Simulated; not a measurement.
Equation of state of zinc, simple cubic

Computed with DFT, BLYP, plane waves (420 eV) with PAW, scalar-relativistic. The PAW files were generated under PBE, with cores re-solved for the functional.

The cell is scaled uniformly from the relaxed one, with fractional coordinates and shape fixed. Energies are extrapolated to zero smearing, pressures are those at the given smearing. Magnetic state: spin not included.

| V (Å³/atom) | E − E₀ (meV/atom) | P (GPa) |
| --- | --- | --- |
| 17.857 | 35.3 | 5.44 |
| 18.669 | 14.0 | 3.11 |
| 19.481 | 3.0 | 1.33 |
| 20.293 | 0.0 | -0.02 |
| 21.104 | 2.9 | -1.05 |
| 21.916 | 10.3 | -1.82 |
| 22.728 | 20.9 | -2.38 |

Problem. Fit a third-order Birch-Murnaghan equation.

Solution. V₀ = 20.26 Å³/atom, B₀ = 29 GPa, B₀′ = 6.1.

Cost: 7 timed runs behind this (BLYP equation of state) took 0.41 to 0.44 s of wall time each (median 0.42 s), on 2 threads of Intel Xeon 6975P-C (Granite Rapids). The hosts were shared, so the times are rough. The program was a development build.
